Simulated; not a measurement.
# Energy ranking of FeSb structures

Computed with an electronic-structure code, DFT PBE, scalar-relativistic, plane waves, PAW. All cells share a 420 eV cutoff and Γ-centred k meshes spaced at most about 0.3 Å⁻¹ (about 0.25 or finer for metals, 2π included). Spin is collinear in cells that carry moments; the others ran without spin or lost their moments.

Energies over the elements count from the elements' standard structures at the same level, with no fitted energy shifts.

These are static total energies at zero pressure. The comparison covers the computed candidates alone. Weakly bound directions are ill-defined at this level, which has no dispersion term (P4/nmm), and this can change margins and order among such cells. These runs have no spin–orbit coupling, which can matter for Sb. Another magnetic order may lie lower.

Invented guesses and database cells were relaxed alike, and ends that match in structure, energy and magnetic state were merged. ΔE counts from the first row. Coordination counts Sb atoms around Fe (those within 1.25 times the shortest such distance or 1.15 times the sum of covalent radii). The ends were matched against large subsets of the Crystallography Open Database and the Materials Project, so a missing match doesn't prove that a structure is unreported.

```tsv
#	reached from	type and space group	atoms	Å³/atom	coordination	ΔE (meV/atom)	gap on mesh (eV)	moments	in databases
1	NiS type (P6_3mc), changed on relaxing	Cmcm (No. 63)	8	17.7	Fe 6	0	0.00	opposed, 1.7 μB	loose match only
2	a cell as deposited in COD	nickel arsenide, P6_3/mmc (No. 194)	4	17.6	Fe 6	21	0.00	parallel, 1.4 μB	COD
3	TiCd type (P4/nmm)	P4/nmm (No. 129)	4	19.8	Fe 5	83	0.00	parallel, 2.5 μB	no match
4	NiS type (P6_3mc), changed on relaxing	nickel arsenide, P6_3/mmc (No. 194)	4	17.1	Fe 6	93	0.00	none	loose match only
5	InNi type (P6/mmm)	CoSn, P6/mmm (No. 191)	6	18.5	Fe 6	130	0.00	parallel, 2.2 μB	no match
6	random cell	P6/mmm (No. 191)	2	21.8	Fe 2	881	0.00	parallel, 3.0 μB	no match
```

The lowest: Space group Cmcm (No. 63), orthorhombic, a = 4.048 Å, b = 6.937 Å, c = 5.047 Å. Around Fe lie 2 Fe at 2.52 Å and 6 Sb at 2.64–2.65 Å; Sb has 6 Fe at 2.64–2.65 Å. The opposed moments need a cell of 8 atoms. Its energy over the elements is +0.01 eV/atom. The formation energy is too near zero to say whether this cell lies below the elements. It is the arrangement that the Crystallography Open Database (COD) lists, with opposed moments near 1.7 μB, which lowers it by 21 meV/atom.

```yaml
crystal:
  lattice:
    - [5.04723, 0.00000, 0.00000]
    - [0.00000, 4.04784, 0.00000]
    - [0.00000, 0.00000, 6.93681]
  atoms:
    - { symbol: Fe, position: [0.00000, 0.00000, 0.00000] }
    - { symbol: Fe, position: [0.50000, 0.00000, 0.00000] }
    - { symbol: Sb, position: [0.75000, 0.00000, 0.33473] }
    - { symbol: Sb, position: [0.25000, 0.50000, 0.16527] }
    - { symbol: Sb, position: [0.75000, 0.50000, 0.83473] }
    - { symbol: Sb, position: [0.25000, 0.00000, 0.66527] }
    - { symbol: Fe, position: [0.00000, 0.50000, 0.50000] }
    - { symbol: Fe, position: [0.50000, 0.50000, 0.50000] }
```

The second: Space group P6_3/mmc (No. 194), hexagonal, a = 4.026 Å, c = 5.004 Å. Sb has 6 Fe at 2.64 Å; Fe has 2 Fe at 2.50 Å and 6 Sb at 2.64 Å. Counting Sb atoms around Fe, the first and the second both have Fe 6. The first is the arrangement of the second with opposed moments near 1.7 μB. Cells relaxed within their symmetry can be saddle points. Some types were kept out of the candidates beforehand, so the set may lack a known form.
